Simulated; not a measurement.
Y$_{2}$C, a known structure type with other elements, at an estimated volume

```xyz
6
Lattice="5.5891 3.1465 -0.1245 -1.8737 3.1650 0.0478 -0.1369 -2.0979 6.1243" Properties=species:S:1:pos:R:3 pbc="T T T"
C     3.7070    6.1804    0.0059
C     1.6433    1.0647    5.9586
Y     0.0191    0.1236    4.6497
Y     1.7597    3.1696    4.7651
Y     1.8509    1.0572    1.4213
Y     3.7950    4.1375    1.2709
```

Method: a composed functional ({exchange: r2scan, correlation: pbesol}), no spin polarisation; PAW, plane waves to 500 eV, 3×5×3 (shifted by 0.5, 0, 0.5 steps) mesh, fermi-dirac occupations (width 0.1 eV), atoms fixed.

Forces: The largest is on Y3: 1.82 eV/Å, components (-1.19, -0.77, 1.15). It makes 106° with the line to a nearest neighbour, C2 at 2.29 Å.
Electronic structure: Counting bands on this mesh leaves a gap of 0.13 eV, but it is narrow, so a finer mesh and a narrower smearing would have to settle it.
Stress: The pressure is -3.9 GPa (compression positive), so with the atoms held at these fractions the cell would first shrink; the forces are large, so a full relaxation may end otherwise. The principal stresses -7.5, -3.0, -1.4 GPa differ, so its shape would change too.
Contacts: C–Y at 2.29 Å: least valence density 0.50 e/Å³ and ELF 0.29 there. Both are smooth PAW fields, read partly inside the augmentation spheres.

Origin: a known structure type with other elements, at an estimated volume, so it need not be a known compound. Caveats: the k mesh is coarse if the cell is a metal; atoms or cell far from equilibrium; the gap is not wide against the smearing.

Time and hardware: the run behind this (6 atoms in its input) took 2.1 min on one thread (processor not recorded). The program was a development build.
